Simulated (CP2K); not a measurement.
# SiS2 at PBE/SZV: moving one setting at a time

Aim: start from a run with usual settings and see what each changed setting does to the results.

Method: PBE/SZV, atoms fixed, no spin polarisation, in CP2K 2026.2.

### Step 1. The structure to begin with

It takes space group R-3m (No. 166, trigonal). The conventional cell has a = 3.282 Å, b = 3.282 Å, c = 17.796 Å, α = 90.00°, β = 90.00°, γ = 120.00°. Around Si (site symmetry -3m) lie 6 S at 2.30 Å. Around S (site symmetry 3m) lie 3 Si at 2.30 Å.

As a file:

```
Si S
1.0
     6.22721    0.00000    0.00000
     5.36228    3.16610    0.00000
     5.36228    1.46491    2.80682
Si S
1 2
Cartesian
  0.0000 0.0000 0.0000
  4.4012 1.2024 0.7287
  12.5505 3.4286 2.0781
```

The structure type (CdCl2 (3R octahedral) bulk) is imposed and need not be the compound's stable one.

### Step 2. The reference run

A small atomic basis brings errors of its own in gap and pressure, and the grid adds noise to the pressure.

run.inp reads:

```
&GLOBAL
 PROJECT run
 RUN_TYPE ENERGY_FORCE
 PRINT_LEVEL LOW
&END GLOBAL
&FORCE_EVAL
 METHOD QS
 STRESS_TENSOR ANALYTICAL
 &DFT
  BASIS_SET_FILE_NAME BASIS_MOLOPT
  POTENTIAL_FILE_NAME GTH_POTENTIALS
  &QS
   EXTRAPOLATION USE_GUESS
  &END QS
  &MGRID
   CUTOFF 350
   REL_CUTOFF 50
  &END MGRID
  &XC
   &XC_FUNCTIONAL PBE
   &END XC_FUNCTIONAL
  &END XC
  &KPOINTS
   SCHEME MONKHORST-PACK 5 5 5
   SYMMETRY F
   FULL_GRID F
  &END KPOINTS
  &SCF
   ADDED_MOS 9
   EPS_SCF 1e-6
   MAX_SCF 80
   &DIAGONALIZATION
   &END DIAGONALIZATION
   &MIXING
    METHOD BROYDEN_MIXING
    ALPHA 0.3
   &END MIXING
   &SMEAR
    METHOD FERMI_DIRAC
    ELECTRONIC_TEMPERATURE [K] 232
   &END SMEAR
   &PRINT
    &ITERATION_INFO
    &END ITERATION_INFO
   &END PRINT
  &END SCF
  &PRINT
   &BAND_STRUCTURE
    FILE_NAME bands.bs
    ADDED_MOS 6
    &KPOINT_SET
     UNITS B_VECTOR
     SPECIAL_POINT 0.00000000 0.00000000 0.00000000
     NPOINTS 0
    &END KPOINT_SET
    &KPOINT_SET
     UNITS B_VECTOR
     SPECIAL_POINT 0.50000000 0.50000000 0.50000000
     NPOINTS 0
    &END KPOINT_SET
    &KPOINT_SET
     UNITS B_VECTOR
     SPECIAL_POINT 0.81632549 0.18367451 0.50000000
     NPOINTS 0
    &END KPOINT_SET
    &KPOINT_SET
     UNITS B_VECTOR
     SPECIAL_POINT 0.50000000 -0.18367451 0.18367451
     NPOINTS 0
    &END KPOINT_SET
    &KPOINT_SET
     UNITS B_VECTOR
     SPECIAL_POINT 0.50000000 0.00000000 0.00000000
     NPOINTS 0
    &END KPOINT_SET
    &KPOINT_SET
     UNITS B_VECTOR
     SPECIAL_POINT 0.34183726 -0.34183726 0.00000000
     NPOINTS 0
    &END KPOINT_SET
    &KPOINT_SET
     UNITS B_VECTOR
     SPECIAL_POINT 0.65816275 0.00000000 0.34183726
     NPOINTS 0
    &END KPOINT_SET
    &KPOINT_SET
     UNITS B_VECTOR
     SPECIAL_POINT 0.50000000 0.00000000 0.50000000
     NPOINTS 0
    &END KPOINT_SET
    &KPOINT_SET
     UNITS B_VECTOR
     SPECIAL_POINT 0.22656200 0.36979200 0.36979200
     NPOINTS 0
    &END KPOINT_SET
    &KPOINT_SET
     UNITS B_VECTOR
     SPECIAL_POINT 0.00000000 0.50000000 0.50000000
     NPOINTS 0
    &END KPOINT_SET
   &END BAND_STRUCTURE
  &END PRINT
 &END DFT
 &SUBSYS
  &CELL
   A 6.22721415 0.00000000 0.00000000
   B 5.36227527 3.16610170 0.00000000
   C 5.36227527 1.46490568 2.80682229
  &END CELL
  &COORD
   SCALED
   Si -0.00000000 -0.00000000 -0.00000000
   S 0.25963215 0.25963215 0.25963215
   S 0.74036785 0.74036785 0.74036785
  &END COORD
  &KIND Si
   BASIS_SET SZV-MOLOPT-SR-GTH
   POTENTIAL GTH-PBE
  &END KIND
  &KIND S
   BASIS_SET SZV-MOLOPT-SR-GTH
   POTENTIAL GTH-PBE
  &END KIND
 &END SUBSYS
 &PRINT
  &STRESS_TENSOR
  &END STRESS_TENSOR
  &FORCES
  &END FORCES
 &END PRINT
&END FORCE_EVAL
```

Command:

```bash
$ cp2k.psmp -i run.inp
```

Output (excerpt; [...] marks lines left out):

```text
[...]
 CP2K| version string:                                       CP2K version 2026.2
[...]
                             - Atoms:                                          3
[...]
                             - Spherical basis functions:                     12
[...]
 Number of electrons:                                                         16
[...]
     1 NoMix/Diag. 0.30E+00    0.3     0.75394647       -24.0057711648 -2.40E+01
[...]
     9 Broy./Diag. 0.30E+00    0.4     0.00000093       -24.0389806278  8.74E-05
  *** SCF run converged in     9 steps ***
[...]
  Overlap energy of the core charge distribution:               0.00000000002677
  Self energy of the core charge distribution:                -58.61709958937729
  Core Hamiltonian energy:                                     15.17253064677637
  Hartree energy:                                              25.51274458057734
  Exchange-correlation energy:                                 -6.10715626575772
  Electronic entropic energy:                                  -0.00000000000000
  Fermi energy:                                                 0.30370102408342
  Total energy:                                               -24.03898062775453
  Total energy (extrapolated to T->0):                        -24.03898062775453
[...]
 ENERGY| Total FORCE_EVAL ( QS ) energy [hartree]            -24.039000875979685
 FORCES| Atomic forces [hartree/bohr]
 FORCES|   Atom     x               y               z               |f|
 FORCES|      1  1.25130466E-07 -2.29627243E-07 -1.84178644E-07   3.19856338E-07
 FORCES|      2 -2.45750518E-02 -6.71383230E-03 -4.06966995E-03   2.57986613E-02
 FORCES|      3  2.45749266E-02  6.71406192E-03  4.06985412E-03   2.57986309E-02
 FORCES| Sum    -3.44470980E-12 -1.89171769E-12 -1.72681921E-12
 FORCES| Total atomic force                                       4.29261295E-12
 STRESS| Analytical stress tensor [bar]
 STRESS|                        x                   y                   z
 STRESS|      x        1.25491333564E+05  -2.61501673269E+04  -1.58485514917E+04
 STRESS|      y       -2.61501673269E+04   2.14078139198E+05  -4.32924994841E+03
 STRESS|      z       -1.58485514917E+04  -4.32924994841E+03   2.18603693319E+05
 STRESS| 1/3 Trace                                             1.86057722027E+05
 STRESS| Determinant                                           5.66357763692E+15
[...]
```

Wall time 4.9 s (2 threads of Arm Neoverse V2, shared host); peak memory 0.34 GiB.

Gap 2.86 eV; pressure 18.6 GPa.

### Step 3. Change: ELECTRONIC_TEMPERATURE = 1000

run.inp, as its differences from that of step 2:

```diff
@@ -39,3 +39,3 @@
     METHOD FERMI_DIRAC
-    ELECTRONIC_TEMPERATURE [K] 232
+    ELECTRONIC_TEMPERATURE [K] 1000
    &END SMEAR
```

Command:

```bash
$ cp2k.psmp -i run.inp
```

Output (excerpt; [...] marks lines left out):

```text
[...]
 CP2K| version string:                                       CP2K version 2026.2
[...]
                             - Atoms:                                          3
[...]
                             - Spherical basis functions:                     12
[...]
 Number of electrons:                                                         16
[...]
     1 NoMix/Diag. 0.30E+00    0.3     0.75394646       -24.0057711648 -2.40E+01
[...]
     9 Broy./Diag. 0.30E+00    0.4     0.00000093       -24.0389806278  8.74E-05
  *** SCF run converged in     9 steps ***
[...]
  Overlap energy of the core charge distribution:               0.00000000002677
  Self energy of the core charge distribution:                -58.61709958937729
  Core Hamiltonian energy:                                     15.17253064859952
  Hartree energy:                                              25.51274457977936
  Exchange-correlation energy:                                 -6.10715626558137
  Electronic entropic energy:                                  -0.00000000126223
  Fermi energy:                                                 0.31656736976961
  Total energy:                                               -24.03898062781530
  Total energy (extrapolated to T->0):                        -24.03898062718418
[...]
 ENERGY| Total FORCE_EVAL ( QS ) energy [hartree]            -24.039000876044437
 FORCES| Atomic forces [hartree/bohr]
 FORCES|   Atom     x               y               z               |f|
 FORCES|      1  1.25130472E-07 -2.29627243E-07 -1.84178643E-07   3.19856340E-07
 FORCES|      2 -2.45750524E-02 -6.71383247E-03 -4.06967005E-03   2.57986620E-02
 FORCES|      3  2.45749273E-02  6.71406210E-03  4.06985423E-03   2.57986316E-02
 FORCES| Sum    -3.43139753E-12 -1.89163876E-12 -1.71837978E-12
 FORCES| Total atomic force                                       4.27850619E-12
 STRESS| Analytical stress tensor [bar]
 STRESS|                        x                   y                   z
 STRESS|      x        1.25491335321E+05  -2.61501672062E+04  -1.58485514187E+04
 STRESS|      y       -2.61501672062E+04   2.14078140547E+05  -4.32924992843E+03
 STRESS|      z       -1.58485514187E+04  -4.32924992843E+03   2.18603694647E+05
 STRESS| 1/3 Trace                                             1.86057723505E+05
 STRESS| Determinant                                           5.66357779250E+15
[...]
```

It took 4.9 s on 2 threads of Arm Neoverse V2, shared host; peak memory 0.34 GiB.

Against the reference run the gap moves by 0.00 eV and the energy by 0.0 meV/atom.

### Step 4. Change: REL_CUTOFF = 80

run.inp, as its differences from that of step 3:

```diff
@@ -16,3 +16,3 @@
    CUTOFF 350
-   REL_CUTOFF 50
+   REL_CUTOFF 80
   &END MGRID
@@ -39,3 +39,3 @@
     METHOD FERMI_DIRAC
-    ELECTRONIC_TEMPERATURE [K] 1000
+    ELECTRONIC_TEMPERATURE [K] 232
    &END SMEAR
```

Command:

```bash
$ cp2k.psmp -i run.inp
```

Output (excerpt; [...] marks lines left out):

```text
[...]
 CP2K| version string:                                       CP2K version 2026.2
[...]
                             - Atoms:                                          3
[...]
                             - Spherical basis functions:                     12
[...]
 Number of electrons:                                                         16
[...]
     1 NoMix/Diag. 0.30E+00    0.4     0.75394648       -24.0057711512 -2.40E+01
[...]
     9 Broy./Diag. 0.30E+00    0.7     0.00000093       -24.0389806141  8.74E-05
  *** SCF run converged in     9 steps ***
[...]
  Overlap energy of the core charge distribution:               0.00000000002677
  Self energy of the core charge distribution:                -58.61709958937729
  Core Hamiltonian energy:                                     15.17253066671692
  Hartree energy:                                              25.51274456845705
  Exchange-correlation energy:                                 -6.10715625987937
  Electronic entropic energy:                                  -0.00000000000000
  Fermi energy:                                                 0.30370103111547
  Total energy:                                               -24.03898061405593
  Total energy (extrapolated to T->0):                        -24.03898061405593
[...]
 ENERGY| Total FORCE_EVAL ( QS ) energy [hartree]            -24.039000862304576
 FORCES| Atomic forces [hartree/bohr]
 FORCES|   Atom     x               y               z               |f|
 FORCES|      1  1.25130456E-07 -2.29627242E-07 -1.84178639E-07   3.19856331E-07
 FORCES|      2 -2.45750538E-02 -6.71383287E-03 -4.06967029E-03   2.57986635E-02
 FORCES|      3  2.45749287E-02  6.71406249E-03  4.06985447E-03   2.57986331E-02
 FORCES| Sum    -3.41736361E-12 -1.88134664E-12 -1.71594336E-12
 FORCES| Total atomic force                                       4.26172510E-12
 STRESS| Analytical stress tensor [bar]
 STRESS|                        x                   y                   z
 STRESS|      x        1.25491100181E+05  -2.61502256882E+04  -1.58485868641E+04
 STRESS|      y       -2.61502256882E+04   2.14078103503E+05  -4.32925961167E+03
 STRESS|      z       -1.58485868641E+04  -4.32925961167E+03   2.18603667710E+05
 STRESS| 1/3 Trace                                             1.86057623798E+05
 STRESS| Determinant                                           5.66356413688E+15
[...]
```

Run time: 7.4 s. Hardware: 2 threads of Arm Neoverse V2, shared host; peak memory 0.34 GiB.

Against the reference run the gap moves by 0.00 eV and the energy by 0.0 meV/atom.

### Step 5. Change: ELECTRONIC_TEMPERATURE = 50

run.inp, as its differences from that of step 4:

```diff
@@ -16,3 +16,3 @@
    CUTOFF 350
-   REL_CUTOFF 80
+   REL_CUTOFF 50
   &END MGRID
@@ -39,3 +39,3 @@
     METHOD FERMI_DIRAC
-    ELECTRONIC_TEMPERATURE [K] 232
+    ELECTRONIC_TEMPERATURE [K] 50
    &END SMEAR
```

Command:

```bash
$ cp2k.psmp -i run.inp
```

Output (excerpt; [...] marks lines left out):

```text
[...]
 CP2K| version string:                                       CP2K version 2026.2
[...]
                             - Atoms:                                          3
[...]
                             - Spherical basis functions:                     12
[...]
 Number of electrons:                                                         16
[...]
     1 NoMix/Diag. 0.30E+00    0.3     0.75394647       -24.0057711648 -2.40E+01
[...]
     9 Broy./Diag. 0.30E+00    0.4     0.00000093       -24.0389806278  8.74E-05
  *** SCF run converged in     9 steps ***
[...]
  Overlap energy of the core charge distribution:               0.00000000002677
  Self energy of the core charge distribution:                -58.61709958937729
  Core Hamiltonian energy:                                     15.17253064677744
  Hartree energy:                                              25.51274458057683
  Exchange-correlation energy:                                 -6.10715626575812
  Electronic entropic energy:                                  -0.00000000000000
  Fermi energy:                                                 0.36555613151269
  Total energy:                                               -24.03898062775439
  Total energy (extrapolated to T->0):                        -24.03898062775439
[...]
 ENERGY| Total FORCE_EVAL ( QS ) energy [hartree]            -24.039000875979404
 FORCES| Atomic forces [hartree/bohr]
 FORCES|   Atom     x               y               z               |f|
 FORCES|      1  1.25130467E-07 -2.29627243E-07 -1.84178644E-07   3.19856339E-07
 FORCES|      2 -2.45750518E-02 -6.71383230E-03 -4.06966995E-03   2.57986613E-02
 FORCES|      3  2.45749266E-02  6.71406192E-03  4.06985412E-03   2.57986309E-02
 FORCES| Sum    -3.44526491E-12 -1.89523484E-12 -1.72929553E-12
 FORCES| Total atomic force                                       4.29560571E-12
 STRESS| Analytical stress tensor [bar]
 STRESS|                        x                   y                   z
 STRESS|      x        1.25491333564E+05  -2.61501673269E+04  -1.58485514917E+04
 STRESS|      y       -2.61501673269E+04   2.14078139198E+05  -4.32924994841E+03
 STRESS|      z       -1.58485514917E+04  -4.32924994841E+03   2.18603693319E+05
 STRESS| 1/3 Trace                                             1.86057722027E+05
 STRESS| Determinant                                           5.66357763695E+15
[...]
```

Run time: 4.9 s. Hardware: 2 threads of Arm Neoverse V2, shared host; peak memory 0.34 GiB.

Against the reference run the gap moves by 0.00 eV and the energy by 0.0 meV/atom.

(Part 1 of 2 ends here.)
